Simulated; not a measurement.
**GdTe (CsCl-type structure)**

Method: PBE+U (U_eff = 2 eV on Gd 4f), scalar-relativistic; collinear spin; PAW, 420 eV, Γ-centred 8×8×8 mesh, 0.05 eV Gaussian smearing. The datasets are the program's generated set soft_2.

```
Gd Te
1.0
     3.82667    0.00000    0.00000
     0.00000    3.82667    0.00000
     0.00000    0.00000    3.82667
Gd Te
1 1
Direct
  0.00000 0.00000 0.00000
  0.50000 0.50000 0.50000
```

This is a trial structure: such lanthanide and actinide compounds mostly take the rock-salt structure.

Magnetic state: ferromagnetic, site spin moments Gd 7.43 μB.

The pressure at this geometry is -0.3 GPa.

Task: Which orbitals carry the states at the Fermi level, and how many states are there?

Result: Within 0.1 eV of it: Gd 5d 73 %, Gd 6s 13 %, Gd 4f 10 % (shares among the projected shells). The density of states at the Fermi level is about 0.76 states/eV per cell, averaged over 0.3 eV.

Density of states (tetrahedra, averaged over 0.4 eV; states/eV per cell of 2 atoms; energy in eV from the Fermi level; projections on Löwdin-orthogonalised atomic orbitals, summed over sites):

| E | total | Gd 4f up | Gd 4f down | Te 5p | Gd 5d up | Gd 5d down | Gd 6s |
| --- | --- | --- | --- | --- | --- | --- | --- |
| -6.45 | 0.0 | 0.0 | 0.0 | 0.0 | 0.0 | 0.0 | 0.0 |
| -6.05 | 0.1 | 0.0 | 0.0 | 0.0 | 0.0 | 0.0 | 0.0 |
| -5.65 | 0.3 | 0.0 | 0.0 | 0.2 | 0.0 | 0.0 | 0.1 |
| -5.25 | 0.7 | 0.0 | 0.0 | 0.5 | 0.1 | 0.0 | 0.1 |
| -4.85 | 2.0 | 0.0 | 0.0 | 1.3 | 0.3 | 0.1 | 0.2 |
| -4.45 | 2.0 | 0.0 | 0.0 | 1.4 | 0.2 | 0.2 | 0.1 |
| -4.05 | 1.5 | 0.0 | 0.0 | 1.1 | 0.1 | 0.1 | 0.0 |
| -3.65 | 1.3 | 0.0 | 0.0 | 1.0 | 0.2 | 0.1 | 0.0 |
| -3.25 | 1.2 | 0.0 | 0.0 | 0.9 | 0.1 | 0.1 | 0.0 |
| -2.85 | 1.2 | 0.0 | 0.0 | 0.9 | 0.2 | 0.1 | 0.0 |
| -2.45 | 1.4 | 0.0 | 0.0 | 1.0 | 0.2 | 0.1 | 0.0 |
| -2.05 | 2.1 | 0.0 | 0.0 | 1.5 | 0.3 | 0.2 | 0.0 |
| -1.65 | 1.0 | 0.0 | 0.0 | 0.7 | 0.1 | 0.1 | 0.0 |
| -1.25 | 0.3 | 0.0 | 0.0 | 0.1 | 0.1 | 0.0 | 0.0 |
| -0.85 | 1.0 | 0.0 | 0.0 | 0.1 | 0.8 | 0.0 | 0.0 |
| -0.45 | 0.9 | 0.0 | 0.0 | 0.1 | 0.7 | 0.0 | 0.0 |
| -0.05 | 0.7 | 0.0 | 0.1 | 0.0 | 0.3 | 0.2 | 0.1 |
| 0.35 | 3.6 | 0.0 | 2.7 | 0.0 | 0.2 | 0.5 | 0.1 |
| 0.75 | 15.7 | 0.0 | 14.0 | 0.1 | 0.5 | 0.8 | 0.1 |
| 1.15 | 2.6 | 0.0 | 0.3 | 0.1 | 1.3 | 0.5 | 0.1 |
| 1.55 | 1.5 | 0.0 | 0.1 | 0.1 | 0.8 | 0.2 | 0.1 |
| 1.95 | 2.3 | 0.0 | 0.1 | 0.1 | 0.8 | 0.9 | 0.1 |
| 2.35 | 2.4 | 0.0 | 0.0 | 0.1 | 0.6 | 1.3 | 0.1 |

For elements this heavy, spin–orbit coupling would shift levels and gaps; it isn't included here. Site moments are of spin, integrated over atomic spheres.

Of two timed runs behind this (inputs of 2 atoms), the shorter took 2.3 s of wall time and the longer 11 s, on 2 threads of Intel Xeon 6975P-C (Granite Rapids). Of these: PBE+U single point, 2.3 s. Launch command: `dft run input.yaml --threads 2 --pin off --max-ram 2662MiB --backend cpu --events-out ev --progress --plain --runs-dir out`. The hosts were shared with other jobs. The program was a development build.
